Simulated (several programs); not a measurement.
# Al₃InN₄ (ordering on zincblende) from semi-empirical methods to plane-wave DFT

Al₃InN₄ as one 8-atom ordering (Pmm2) on the zincblende lattice, relaxed with r2SCAN in the unnamed code, was computed with several methods. It is orthorhombic, Pmm2 (No. 25); conventional cell a = 3.183 Å, b = 6.429 Å, c = 4.512 Å, 11.54 Å³ an atom. Around Al lie 4 N at 1.89–1.93 Å; around N lie 3 Al at 1.88–1.90 Å and 1 In at 2.14 Å; around Al lie 4 N at 1.88–1.93 Å; around N lie 4 Al at 1.93 Å; around In lie 4 N at 2.12–2.14 Å; around N lie 2 Al at 1.89 Å and 2 In at 2.12 Å. Computed, not measured; no magnetism was allowed, and whether the structure is a known phase isn't checked.

```cif
data_structure
_symmetry_space_group_name_H-M 'Pmm2'
_symmetry_Int_Tables_number 25
_cell_length_a 3.1831
_cell_length_b 6.4291
_cell_length_c 4.5118
_cell_angle_alpha 90.000
_cell_angle_beta 90.000
_cell_angle_gamma 90.000
_cell_volume 92.33
loop_
_atom_site_label
_atom_site_type_symbol
_atom_site_symmetry_multiplicity
_atom_site_Wyckoff_symbol
_atom_site_fract_x
_atom_site_fract_y
_atom_site_fract_z
_atom_site_occupancy
Al1 Al 2 g 0.00000 0.76190 0.99950 1
N1 N 2 h 0.50000 0.77467 0.23068 1
Al2 Al 1 c 0.50000 0.00000 0.49633 1
N2 N 1 a 0.00000 0.00000 0.73781 1
In1 In 1 d 0.50000 0.50000 0.49674 1
N3 N 1 b 0.00000 0.50000 0.80878 1
```

Gaps and times are for a single point on this cell; volume and bulk modulus come from each method's own relaxation or energy curve at fixed shape, which is too stiff where a cell has free coordinates or axes. Times are rough, from shared hosts (Arm Neoverse V2), and each method has its own mesh and cell size. A double dagger marks a value from a curve with shape and coordinates held. PM6 (MOPAC), PM7 (MOPAC), GFN2-xTB (tblite) treat a cluster of cells at its zone centre, which samples few k points: where these miss a band edge, the gap comes out too large for that reason alone. Gaps from k meshes are read at a limited set of points (mesh, symmetry points, PBE's band edges), so each method's own least gap may be somewhat smaller. xTB and the PM methods were fitted mostly to molecules, and can miss a solid's gap by electronvolts. Minimal bases can be far off for gaps. Times of the plane-wave rungs are withheld (a dash), since they come from other jobs, hosts and meshes; the meshes of hybrids and Hartree-Fock don't converge their gaps to the digits shown. GLLB-SC's gap includes the derivative discontinuity. d marks a direct gap, i an indirect one (no mark: not told apart), a dash a value that wasn't computed or didn't pass its checks.

```json
{"method": "light PBE (260 eV, its own mesh)", "kind": "light plane-wave", "gap (eV)": "1.86 i", "own volume (Å³/atom)": "–", "bulk modulus (GPa)": "–", "atoms computed": "8", "processor time": "2.2 s"}
{"method": "PM7 (MOPAC)", "kind": "semi-empirical", "gap (eV)": "9.20", "own volume (Å³/atom)": "–", "bulk modulus (GPa)": "–", "atoms computed": "cluster", "processor time": "–"}
{"method": "PM6 (MOPAC)", "kind": "semi-empirical", "gap (eV)": "8.90", "own volume (Å³/atom)": "–", "bulk modulus (GPa)": "–", "atoms computed": "cluster", "processor time": "–"}
{"method": "GFN2-xTB (tblite)", "kind": "tight binding", "gap (eV)": "1.92", "own volume (Å³/atom)": "10.89‡", "bulk modulus (GPa)": "160‡", "atoms computed": "cluster", "processor time": "–"}
{"method": "PBE/SZV (CP2K)", "kind": "small basis", "gap (eV)": "2.14 i", "own volume (Å³/atom)": "12.54‡", "bulk modulus (GPa)": "154‡", "atoms computed": "8", "processor time": "–"}
{"method": "PBE", "kind": "semilocal", "gap (eV)": "1.99 i", "own volume (Å³/atom)": "11.82", "bulk modulus (GPa)": "174‡", "atoms computed": "8", "processor time": "–"}
{"method": "r2SCAN", "kind": "semilocal", "gap (eV)": "2.44 i", "own volume (Å³/atom)": "11.54", "bulk modulus (GPa)": "192‡", "atoms computed": "8", "processor time": "–"}
{"method": "GLLB-SC (GPAW)", "kind": "model potential", "gap (eV)": "3.11", "own volume (Å³/atom)": "–", "bulk modulus (GPa)": "–", "atoms computed": "8", "processor time": "–"}
{"method": "PBE/DZVP (CP2K)", "kind": "small basis", "gap (eV)": "2.07 i", "own volume (Å³/atom)": "11.86‡", "bulk modulus (GPa)": "170‡", "atoms computed": "8", "processor time": "–"}
{"method": "PBE+SOC", "kind": "semilocal", "gap (eV)": "1.99 i", "own volume (Å³/atom)": "–", "bulk modulus (GPa)": "–", "atoms computed": "8", "processor time": "–"}
{"method": "HSE06", "kind": "hybrid", "gap (eV)": "3.19 i", "own volume (Å³/atom)": "–", "bulk modulus (GPa)": "–", "atoms computed": "8", "processor time": "–"}
{"method": "PBE0", "kind": "hybrid", "gap (eV)": "3.91 i", "own volume (Å³/atom)": "–", "bulk modulus (GPa)": "–", "atoms computed": "8", "processor time": "–"}
```

Against HSE06 (3.19 eV) the nearest gap at the points sampled is that of GLLB-SC (GPAW) (-0.08 eV) and the farthest that of PM7 (MOPAC) (+6.01 eV). HSE06 is only a yardstick of convenience, and nearness to it can be luck.

Volumes against r2SCAN's: PBE +2.4 %.

Runs without a result: GFN1-xTB (tblite) (single point).

Only the rows marked +SOC include spin-orbit coupling.
